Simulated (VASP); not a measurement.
# SiC: deformation potentials

SiC, F-43m (no. 216), 2 atoms in the cell. LDA, deformation potentials by finite strains; PAW potentials Si, C (LDA set).

Variation: hydrostatic, xx deformation; Step (strain; for the hydrostatic kind the relative change of volume): 0.01; Strains: hydrostatic, xx.

## Input

INCAR.step1:
```
PREC = Accurate
ENCUT = 520
EDIFF = 1E-8
LREAL = False
LASPH = True
LWAVE = False
LCHARG = False
ALGO = Normal
NELM = 100
ISMEAR = 0
SIGMA = 0.01
EFERMI = MIDGAP
GGA = CA
IBRION = 2
ISIF = 3
NSW = 60
EDIFFG = -0.001
```

INCAR.step2, as INCAR.step1 but for:
```
- IBRION = 2
- ISIF = 3
- NSW = 60
- EDIFFG = -0.001
+ ISYM = 0
+ NBANDS = 12
```

INCAR.step3, as INCAR.step2 but for:
```
- ISYM = 0
+ ICORELEVEL = 1
```

INCAR.step5, as INCAR.step3 but for:
```
- ICORELEVEL = 1
- NBANDS = 12
+ IBRION = 2
+ ISIF = 2
+ NSW = 40
+ EDIFFG = -0.001
```

KPOINTS.step1:
```
k-points
0
Gamma
  12 12 12
```

KPOINTS.step2:
```
k-points
0
Gamma
  14 14 14
```

KPOINTS.step3:
```
k-points
0
Gamma
  9 9 9
```

KPOINTS_OPT:
```
Gamma, valence top, conduction bottom
5
Reciprocal
 0.0000000000  0.0000000000  0.0000000000 1
 0.0000000000  0.0000000000  0.0000000000 1
 0.5000000000  0.5000000000  0.0000000000 1
 0.0000000000  0.5000000000  0.5000000000 1
 0.5000000000  0.0000000000  0.5000000000 1
```

POSCAR.step1:
```
SiC
1.0
    0.0000000000      2.1790000000      2.1790000000
    2.1790000000      0.0000000000      2.1790000000
    2.1790000000      2.1790000000      0.0000000000
Si C
1 1
Direct
    0.0000000000      0.0000000000      0.0000000000
    0.7500000000      0.7500000000      0.7500000000
```

POSCAR.step2:
```
Si C
 1.0000000000000000
    -0.0000000000000000    2.1657821645276636    2.1657821645276636
     2.1657821645276636    0.0000000000000000    2.1657821645276636
     2.1657821645276636    2.1657821645276636    0.0000000000000000
 Si  C
   1   1
Direct
  0.0000000000000000  0.0000000000000000 -0.0000000000000000
  0.7500000000000000  0.7500000000000000  0.7500000000000000
```

POSCAR.step3:
```
Si C
 1.0000000000000000
    -0.0000000000000000    2.1585749094111484    2.1585749094111484
     2.1585749094111484    0.0000000000000000    2.1585749094111484
     2.1585749094111484    2.1585749094111484    0.0000000000000000
 Si  C
   1   1
Direct
  0.0000000000000000  0.0000000000000000 -0.0000000000000000
  0.7500000000000000  0.7500000000000000  0.7499999999999999
```

POSCAR.step4:
```
Si C
 1.0000000000000000
    -0.0000000000000000    2.1730134839127326    2.1730134839127326
     2.1730134839127326    0.0000000000000000    2.1730134839127326
     2.1730134839127326    2.1730134839127326    0.0000000000000000
 Si  C
   1   1
Direct
  0.0000000000000000  0.0000000000000000 -0.0000000000000000
  0.7500000000000000  0.7500000000000000  0.7499999999999999
```

POSCAR.step5:
```
Si C
 1.0000000000000000
     0.0000000000000000    2.1657821645276636    2.1657821645276636
     2.1441243428823871    0.0000000000000000    2.1657821645276636
     2.1441243428823871    2.1657821645276636    0.0000000000000000
 Si  C
   1   1
Direct
  0.0000000000000000  0.0000000000000000  0.0000000000000000
  0.7500000000000000  0.7500000000000000  0.7500000000000000
```

POSCAR.step6:
```
Si C
   1.00000000000000
     0.0000000000000000    2.1657821645276636    2.1657821645276636
     2.1441243428823871    0.0000000000000000    2.1657821645276636
     2.1441243428823871    2.1657821645276636    0.0000000000000000
  Si              C
     1     1
Direct
     0.0000000000000000    0.0000000000000000    0.0000000000000000
     0.7500000000000000    0.7500000000000000    0.7500000000000000
```

POSCAR.step7:
```
Si C
 1.0000000000000000
     0.0000000000000000    2.1657821645276636    2.1657821645276636
     2.1874399861729401    0.0000000000000000    2.1657821645276636
     2.1874399861729401    2.1657821645276636    0.0000000000000000
 Si  C
   1   1
Direct
  0.0000000000000000  0.0000000000000000 -0.0000000000000000
  0.7500000000000000  0.7500000000000000  0.7500000000000000
```

POSCAR.step8:
```
Si C
   1.00000000000000
     0.0000000000000000    2.1657821645276636    2.1657821645276636
     2.1874399861729401    0.0000000000000000    2.1657821645276636
     2.1874399861729401    2.1657821645276636    0.0000000000000000
  Si              C
     1     1
Direct
     0.0000000000000000    0.0000000000000000    0.0000000000000000
     0.7500000000000000    0.7500000000000000    0.7500000000000000
```

Commands (each step's output is kept before the next begins):
```
cat potpaw_LDA.64/Si/POTCAR potpaw_LDA.64/C/POTCAR > POTCAR
cp INCAR.step1 INCAR
cp KPOINTS.step1 KPOINTS
cp POSCAR.step1 POSCAR
mpirun -np 2 vasp_std > vasp.out
cp CONTCAR POSCAR
cp INCAR.step2 INCAR
cp KPOINTS.step2 KPOINTS
cp POSCAR.step2 POSCAR
mpirun -np 2 vasp_std > vasp.out
cp INCAR.step3 INCAR
cp KPOINTS.step3 KPOINTS
cp POSCAR.step3 POSCAR
mpirun -np 2 vasp_std > vasp.out
cp POSCAR.step4 POSCAR
mpirun -np 2 vasp_std > vasp.out
cp INCAR.step5 INCAR
cp POSCAR.step5 POSCAR
mpirun -np 2 vasp_std > vasp.out
cp INCAR.step3 INCAR
cp POSCAR.step6 POSCAR
mpirun -np 2 vasp_std > vasp.out
cp INCAR.step5 INCAR
cp POSCAR.step7 POSCAR
mpirun -np 2 vasp_std > vasp.out
cp INCAR.step3 INCAR
cp POSCAR.step8 POSCAR
mpirun -np 2 vasp_std > vasp.out
```

## Result

- Gap deformation potential per relative change of volume (eV): 0.87
- The same for the direct gap at Gamma per relative change of volume (eV): -11.84
- Gap deformation potential per strain xx, mean over the states that are equal without strain (eV): 0.87

Shift of the valence top, mean over its states that are equal at rest, against the deepest core levels (eV):

| k point | per relative change of volume | per strain xx |
|---|---|---|
| 0.000 0.000 0.000 | 5.57 | 5.57 |

Shift of the conduction bottom, mean over its states that are equal at rest, against the deepest core levels (eV):

| k point | per relative change of volume | per strain xx |
|---|---|---|
| 0.500 0.500 0.000 | 6.44 | 3.33 |
| 0.000 0.500 0.500 | 6.44 | 12.66 |
| 0.500 0.000 0.500 | 6.44 | 3.33 |

Limits: Shifts of single edges take the deepest core levels as the reference, which a strain moves a little too.

VASP 6.6.1 took 68 s on 2 cores (Intel Xeon 6975P-C (Granite Rapids)), a shared host.
